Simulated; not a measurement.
Crystal: VO, rock salt type, 2 atoms in the cell.

Computed with r²SCAN, plane waves, PAW datasets (earlier set, tuned by hand).

Cutoff 1050 eV; k-mesh 14×14×14 Γ-centred; Fermi–Dirac smearing of 0.1 eV; no spin polarisation.

| V (Å³/atom) | a (Å) | E − E(min) (meV/atom) | P (GPa) |
| --- | --- | --- | --- |
| 8.426 | 4.0698 | 34.89 | 20.32 |
| 8.701 | 4.1136 | 9.22 | 9.91 |
| 8.976 | 4.1564 | 0.00 | 1.09 |
| 9.250 | 4.1984 | 4.72 | -6.38 |
| 9.525 | 4.2396 | 21.24 | -12.71 |

(1) Fit a third-order Birch–Murnaghan equation of state to the energies.

Results:

(1) V₀ = 9.013 Å³/atom (a₀ = 4.162 Å), B₀ = 260 GPa, B₀′ = 4.44.

The stress includes the program's correction for the finite plane-wave basis.

Spin polarisation is left out, and a magnetic state may lie lower.
